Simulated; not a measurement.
**LaSe: relaxing cell and atoms and phonons**

The task, for LaSe: 4 runs in a chain (relaxing cell and atoms and phonons).

Computed with an electronic-structure code (DFT PBE, scalar-relativistic, plane waves, PAW, unless a step's input says otherwise).

### Step 1. The structure to begin with

Symmetry: Fm-3m, No. 225, cubic system. The conventional cell has a = 5.809 Å, b = 5.809 Å, c = 5.809 Å, α = 90.00°, β = 90.00°, γ = 90.00°. La (site symmetry m-3m) has 6 Se at 2.90 Å as nearest neighbours. Around Se (site symmetry m-3m) lie 6 La at 2.90 Å.

As a file:

```xyz
2
Lattice="0.0000 2.9044 2.9044 2.9044 0.0000 2.9044 2.9044 2.9044 0.0000" Properties=species:S:1:pos:R:3 pbc="T T T"
La    0.0000    0.0000    0.0000
Se    2.9044    2.9044    2.9044
```

### Step 2. Relaxing cell and atoms: LaSe, no spin, 14.5 GPa

input.yaml reads:

```yaml
crystal:
  lattice:
    - [0.0, 2.9043928668, 2.9043928668]
    - [2.9043928668, 0.0, 2.9043928668]
    - [2.9043928668, 2.9043928668, 0.0]
  atoms:
    - { symbol: La, position: [0.0, 0.0, 0.0] }
    - { symbol: Se, position: [0.5, 0.5, 0.5] }
scf:
  occupations: { method: fermi_dirac, width: 0.1 }
output:
  forces: true
  stress: true
  eigenvalues: true
  write_density: true
  write_potential: true
  elf: true
  volumetric_format: npy
hamiltonian:
  xc: pbe
relax:
  f_tol: 0.005
  max_steps: 60
  cell: { stress_tol: 0.01, p_target: 14.5 }
kpoints:
  mp_grid: { grid: [12, 12, 12] }
```

On the command line:

```console
$ dft run input.yaml --threads 4 --pin off --max-ram 8192MiB --backend cpu --events-out ev --progress --plain --runs-dir out
```

What it wrote:

```text
Warning: RAYON_NUM_THREADS=4 ignored (pool sized by the plan → 4); use --threads N
Engine: dft, x86_64-unknown-linux-gnu
Pseudopotentials: kind: paw
Pseudopotential: La, paw, valence charge 11, recommended cutoff 420 eV (normal), La.paw
Pseudopotential: Se, paw, valence charge 16, recommended cutoff 420 eV (normal), Se.paw
Functional definition: PBE
  parameter kappa = 0.804
  parameter beta = 0.06672455060314922
  exchange = pbe_x(kappa = kappa, mu = beta*pi^2/3)
  correlation = pbe_c(beta = beta)
Crystal: 2 atoms, lattice volume = 49.000 Å³
Basis set: ecut = 420 eV, 941 PW (Γ), exchange–correlation on 60×60×60 points (8 copies of the dense FFT grid, shifted against one another)
Bands: 18, of which v1, the nominal top of the filled ones, is band 14 counted from 1 (13 counted from 0)
Symmetry: 48 space group operations
Space group: Fm-3m (ITA 225), of the structure as read, at distance tolerance 3.7e-5 Å
k-points: 72 of 1728
Non-local potential: La, projectors of the file, l = 0: 3, l = 1: 2, l = 2: 2, l = 3: 3
Non-local potential: Se, projectors of the file, l = 0: 2, l = 1: 2, l = 2: 3, l = 3: 1
PAW form: soft (Blöchl's): semilocal exchange-correlation on the pseudo side does not see the compensation charge
PAW one-centre angular grid: La, 590 points (default); XC on 64 Gauss nodes
PAW one-centre angular grid: Se, 590 points (default); XC on 64 Gauss nodes
Initial density: superposition of atomic densities (neutral atoms: chi_scale 0, normalization atom), corrected by the library's trained network
Initial wavefunctions: pseudopotential atomic-orbital guess
Functional: x = pbe(κ = 0.804, μ = 0.2195149727645171), c = pbe(β = 0.06672455060314922)
SCF iter   1: F=—  HF=-11722.866797 eV  |F-HF|=—  |Δ(HF+E_count)|=         —  Δρ=8.87e-4  dr2=1.33e-4  ethr=1.77e-3  ⟨swp⟩=4.2  Hψ=5222  notcnv=0
preconditioner: auto → Kerker (q_TF=auto, 2.470 Å⁻¹)  [metal: Δε(μ)=0.015 eV  Ē_g=11.899 eV  σ=0.100 eV  W_gap=0.04  n_scr=14 (ndim 8)  ℏωp=20.5 eV  f_vac=0.000  D(μ)=0.96/eV (n_scr^D=8)]
SCF iter   2: F=—  HF=-11722.866359 eV  |F-HF|=—  |Δ(HF+E_count)|=   4.38e-4  Δρ=5.62e-4  dr2=5.68e-5  ethr=4.91e-7  ⟨swp⟩=2.6  Hψ=3075  notcnv=0
SCF iter   3: F=—  HF=-11722.866432 eV  |F-HF|=—  |Δ(HF+E_count)|=   7.30e-5  Δρ=1.32e-4  dr2=4.49e-6  ethr=2.10e-7  ⟨swp⟩=3.0  Hψ=2333  notcnv=0
SCF iter   4: F=—  HF=-11722.866434 eV  |F-HF|=—  |Δ(HF+E_count)|=   2.47e-6  Δρ=6.31e-5  dr2=6.45e-7  ethr=1.66e-8  ⟨swp⟩=2.0  Hψ=2275  notcnv=0
SCF iter   5: F=—  HF=-11722.866434 eV  |F-HF|=—  |Δ(HF+E_count)|=   3.47e-7  Δρ=3.21e-5  dr2=2.02e-7  ethr=2.39e-9  ⟨swp⟩=2.0  Hψ=2267  notcnv=0
SCF iter   6: F=-11722.866435 eV  HF=-11722.866435 eV  |F-HF|=4.31e-9  |Δ(HF+E_count)|=   1.87e-7  Δρ=4.71e-6  dr2=1.06e-8  ethr=3.70e-10  ⟨swp⟩=7.9  Hψ=7960  notcnv=0
SCF 1 converged in 6 iterations: F = -11722.866435 eV  dr2 = 1.06e-8
relax step   1: F+E_penalty+E_count = -11722.86643451 eV  Δ(F+E_penalty+E_count) = +0.000e0 eV  max|allowed force component| = 5.095e-31 eV/Å  Δτ_max = 0.0000 Å  P = +14.488 GPa  Ω = 49.000 Å³  (6 SCF iters, dr2 threshold 1.00e-7 eV, accepted)
Crystal: 2 atoms, lattice volume = 48.984 Å³
Initial density: handed on by an earlier stage of this run
Initial wavefunctions: those handed on with the density
iter 1 solved again at ethr=5.09e-10 eV; its pass at ethr=3.10e-3 eV (dr2=1.37e-7 eV) is discarded
SCF iter   1: F=—  HF=-11722.864990 eV  |F-HF|=—  |Δ(HF+E_count)|=         —  Δρ=1.37e-5  dr2=1.46e-7  ethr=5.09e-10  ⟨swp⟩=2.0  Hψ=9086  notcnv=0
preconditioner: auto → Kerker (q_TF=auto, 2.470 Å⁻¹)  [metal: Δε(μ)=0.016 eV  Ē_g=11.896 eV  σ=0.100 eV  W_gap=0.04  n_scr=14 (ndim 8)  ℏωp=20.5 eV  f_vac=0.000  D(μ)=0.96/eV (n_scr^D=8)]
SCF iter   2: F=—  HF=-11722.864987 eV  |F-HF|=—  |Δ(HF+E_count)|=   2.96e-6  Δρ=7.91e-6  dr2=4.18e-8  ethr=5.09e-10  ⟨swp⟩=2.0  Hψ=1532  notcnv=0
SCF iter   3: F=—  HF=-11722.864987 eV  |F-HF|=—  |Δ(HF+E_count)|=   1.41e-8  Δρ=1.67e-6  dr2=9.96e-10  ethr=1.55e-10  ⟨swp⟩=2.4  Hψ=1847  notcnv=0
SCF iter   4: F=-11722.864987 eV  HF=-11722.864987 eV  |F-HF|=3.64e-12  |Δ(HF+E_count)|=  1.40e-10  Δρ=6.02e-7  dr2=9.59e-11  ethr=1.37e-12  ⟨swp⟩=6.7  Hψ=6765  notcnv=0
SCF 2 converged in 4 iterations: F = -11722.864987 eV  dr2 = 9.59e-11
relax step   2: F+E_penalty+E_count = -11722.86498743 eV  Δ(F+E_penalty+E_count) = +1.447e-3 eV  max|allowed force component| = 2.367e-30 eV/Å  Δτ_max = 0.0000 Å  P = +14.530 GPa  Ω = 48.984 Å³  energy of the carried Pulay correction = +8.933e-7 eV  (4 SCF iters, dr2 threshold 3.69e-10 eV, rejected (line search))
Crystal: 2 atoms, lattice volume = 48.995 Å³
iter 1 solved again at ethr=2.64e-10 eV; its pass at ethr=3.10e-3 eV (dr2=7.12e-8 eV) is discarded
SCF iter   1: F=—  HF=-11722.866020 eV  |F-HF|=—  |Δ(HF+E_count)|=         —  Δρ=9.60e-6  dr2=7.45e-8  ethr=2.64e-10  ⟨swp⟩=2.0  Hψ=9077  notcnv=0
SCF iter   2: F=—  HF=-11722.866017 eV  |F-HF|=—  |Δ(HF+E_count)|=   2.96e-6  Δρ=5.50e-6  dr2=2.12e-8  ethr=2.64e-10  ⟨swp⟩=2.0  Hψ=1535  notcnv=0
SCF iter   3: F=—  HF=-11722.866017 eV  |F-HF|=—  |Δ(HF+E_count)|=   7.88e-9  Δρ=1.34e-6  dr2=8.84e-10  ethr=7.84e-11  ⟨swp⟩=2.1  Hψ=1738  notcnv=0
SCF iter   4: F=—  HF=-11722.866017 eV  |F-HF|=—  |Δ(HF+E_count)|=  1.84e-10  Δρ=5.30e-7  dr2=1.70e-10  ethr=3.27e-12  ⟨swp⟩=2.0  Hψ=2269  notcnv=0
SCF iter   5: F=—  HF=-11722.866017 eV  |F-HF|=—  |Δ(HF+E_count)|=    0.00e0  Δρ=1.98e-7  dr2=3.09e-11  ethr=6.30e-13 (applied; sched 1.00e-12)  ⟨swp⟩=2.2  Hψ=2191  notcnv=0
SCF iter   6: F=—  HF=-11722.866017 eV  |F-HF|=—  |Δ(HF+E_count)|=    0.00e0  Δρ=5.14e-8  dr2=1.53e-12  ethr=1.14e-13 (applied; sched 1.00e-12)  ⟨swp⟩=2.9  Hψ=2372  notcnv=0
SCF iter   7: F=-11722.866017 eV  HF=-11722.866017 eV  |F-HF|=3.64e-12  |Δ(HF+E_count)|=    0.00e0  Δρ=8.42e-9  dr2=2.54e-14  ethr=1.00e-12  ⟨swp⟩=4.9  Hψ=4912  notcnv=0
SCF 3 converged in 7 iterations: F = -11722.866017 eV  dr2 = 2.54e-14
relax step   3: F+E_penalty+E_count = -11722.86601690 eV  Δ(F+E_penalty+E_count) = +4.176e-4 eV  max|allowed force component| = 9.203e-31 eV/Å  Δτ_max = 0.0000 Å  P = +14.500 GPa  Ω = 48.995 Å³  energy of the carried Pulay correction = +2.580e-7 eV  (7 SCF iters, accepted)
Initial wavefunctions: pseudopotential atomic-orbital guess (no wavefunctions were taken with the density)
iter 1 solved again at ethr=4.26e-8 eV; its pass at ethr=3.10e-3 eV (dr2=1.15e-5 eV) is discarded
SCF iter   1: F=—  HF=-11722.866020 eV  |F-HF|=—  |Δ(HF+E_count)|=         —  Δρ=1.55e-7  dr2=9.20e-12  ethr=4.26e-8  ⟨swp⟩=3.1  Hψ=9459  notcnv=0
eigensolver tolerance schedule: the retry pair's looser diagonalisation over-reported the residual by 1251351.03 of it (diagonalisation noise at an unbounded share of the residual, at the tolerance the schedule requests for it); recorded, not acted on — ethr = c·dr2/N_el stays at c = 1.0e-1
SCF iter   2: F=—  HF=-11722.866017 eV  |F-HF|=—  |Δ(HF+E_count)|=   2.89e-6  Δρ=6.35e-8  dr2=1.03e-12  ethr=3.41e-14 (applied; sched 1.00e-12)  ⟨swp⟩=4.4  Hψ=4282  notcnv=0
SCF iter   3: F=—  HF=-11722.866017 eV  |F-HF|=—  |Δ(HF+E_count)|=    0.00e0  Δρ=4.46e-8  dr2=6.07e-13  ethr=1.00e-12  ⟨swp⟩=5.4  Hψ=5025  notcnv=0
SCF iter   4: F=-11722.866017 eV  HF=-11722.866017 eV  |F-HF|=3.64e-12  |Δ(HF+E_count)|=  3.64e-12  Δρ=2.78e-8  dr2=2.72e-13  ethr=1.00e-12  ⟨swp⟩=4.9  Hψ=4753  notcnv=0
SCF 4 converged in 4 iterations: F = -11722.866017 eV  dr2 = 2.72e-13
relax step   4: F+E_penalty+E_count = -11722.86601690 eV  Δ(F+E_penalty+E_count) = +0.000e0 eV  max|allowed force component| = 2.071e-30 eV/Å  Δτ_max = 0.0000 Å  P = +14.500 GPa  Ω = 48.995 Å³  stress off target by 1.34e-5 GPa  SCF on the basis re-selected at this cell (its energy is not comparable with the rows above)  (4 SCF iters)
basis re-selected at this cell: Δ(F+E_penalty+E_count) = +0.000e0 eV, ΔP = -0.000 GPa vs the last step (what re-selecting the basis moved, of the pressure what is left beyond the Pulay correction that the steps carried, after the strain that the cell walked since its last selection, with what the two solves' SCF thresholds leave and, on support functions, any second-order correction that the steps lacked; it is no measure of the basis error at this ecutwfc). This SCF's stress stands 1.34e-5 GPa from its target on what of the cell is left free (relax.cell.stress_tol is 1.00e-2 GPa) and its largest allowed force component is 2.07e-30 eV/Å (relax.f_tol is 5.00e-3 eV/Å): within both
SCF converged after 4 iterations
Free energy (F): -11722.866017 eV
Harris-Foulkes:  -11722.866017 eV  (|F-HF|=3.64e-12)
Internal energy: -11722.833954 eV  (E = F + TS)
E sigma→0 (E₀):  -11722.849985 eV
Entropy (-TS):   -0.032063 eV (-16.032 meV/atom)
Fermi energy:    13.951387 eV
--- Per-component energies (eV) ---
  E_band       = -326.553171
  E_kinetic    = 318.928844
  E_local      = -2646.570777  (includes V_loc(G=0)·N_el)
  E_nonlocal   = -499.902637
  E_hartree    = 1298.079586
  E_xc         = -247.486842
  E_vxc        = -251.100437  (∫ρ·V_xc dr)
  E_paw        = -7327.938117  (= ΣΔE_a)
  E_vpaw       = 155.933296  (= ΣTr[D̂ρ^β])
  E_aug_tail   = -0.000637  (compensation charges beyond the density's cutoff)
  E_ewald      = -2617.943374
  E_smearing   = -0.032063  (= −TS)
  E_closure    = 0.000000  (closes the sum)
  Σ components = -11722.866017   (vs F -11722.866017, Δ=0.00e0)
--- Forces (eV/Å), atoms counted from 1 ---
  atom   1  La    -0.00000000     0.00000000    -0.00000000
  atom   2  Se    -0.00000000    -0.00000000     0.00000000
  max |Σ_I F_I| component: 3.22e-30 eV/Å
--- Stress (GPa, compression-positive) ---
       14.500013      -0.000000      -0.000000
       -0.000000      14.500013       0.000000
       -0.000000       0.000000      14.500013
  P = ⅓ Tr σ = 14.5000 GPa (145.000 kbar)
--- Band table (eV; the first three rows and the last of 72) ---
  k-point 0: bands = ["-34.4707", "-34.4707", "-34.4582", "-34.4582", "-34.4582", "-18.8705", "-2.4446", "-2.4446", "-2.4446", "-0.3781", "11.0553", "11.0553", "11.0553", "14.0570", "14.0570", "14.0570", "15.1296", "15.1296"]
  k-point 1: bands = ["-34.4707", "-34.4707", "-34.4582", "-34.4582", "-34.4582", "-18.8641", "-2.6228", "-2.4478", "-2.4478", "-0.1771", "10.7404", "10.8556", "10.8556", "14.0377", "14.1697", "14.1697", "15.3430", "15.3430"]
  k-point 2: bands = ["-34.4708", "-34.4708", "-34.4582", "-34.4582", "-34.4582", "-18.8465", "-3.0052", "-2.4565", "-2.4565", "0.2697", "10.0374", "10.4081", "10.4081", "14.0519", "14.4748", "14.4748", "15.7251", "15.7251"]
  k-point 71: bands = ["-34.4710", "-34.4707", "-34.4581", "-34.4581", "-34.4579", "-18.7425", "-3.1297", "-3.0237", "-3.0237", "0.5184", "9.2475", "10.4190", "10.4190", "14.5208", "14.5208", "15.9646", "15.9646", "16.0370"]
--- Relaxed structure (3 steps of the walk, 2 accepted, 1 SCFs on fresh bases) ---
  F+E_penalty+E_count = -11722.86601690 eV   max|allowed force component| = 2.071e-30 eV/Å   (the final SCF, on the basis selected at the relaxed cell)
  cell:  # Å, volume = 48.9954 Å³
    - [-4.076297626316472e-34, 2.904301598324773, 2.904301598324773]
    - [2.904301598324773, 1.3247967285528534e-33, 2.904301598324773]
    - [2.904301598324773, 2.904301598324773, 5.09537203289559e-34]
  atoms:
    - { symbol: La, position: [-1.8220930737284325e-49, 1.907982982927753e-49, 2.0184128661840215e-49] }
    - { symbol: Se, position: [0.49999999999999994, 0.49999999999999994, 0.49999999999999994] }
```

It took 2.7 s on 4 threads of AMD EPYC 9R14 (Zen 4), shared host; peak memory 0.48 GiB.

Step by step:

```
step  E - E(step 1) (eV/cell)  largest force component (eV/Å)  pressure (GPa)  volume (Å³)
   1                   0.0000                          0.0000           14.49        49.00
   2                   0.0014                          0.0000           14.53        48.98
   3                   0.0004                          0.0000           14.50        49.00
   4                   0.0004                          0.0000           14.50        49.00
```

Step 1 is the start. Step 4 repeats the geometry before it on a plane-wave basis chosen anew for that cell, so its energy need not be comparable with the rows above. Step 2 was tried and not accepted.

Lengths and angles in the start's conventional setting:

«Before» is this run's own start.

|  | before | after | change |
| --- | --- | --- | --- |
| a (Å) | 5.809 | 5.809 | 0.0 % |
| b (Å) | 5.809 | 5.809 | 0.0 % |
| c (Å) | 5.809 | 5.809 | 0.0 % |
| volume (Å³/atom) | 24.50 | 24.50 | 0.0 % |
| shortest distance (Å) | 2.904 | 2.904 | 0.0 % |
| space group (0.01 Å) | Fm-3m | Fm-3m | same |

The run keeps the 48 symmetry operations of the start, so it could not have lowered the symmetry.

(Continued in part 2 of 3.)
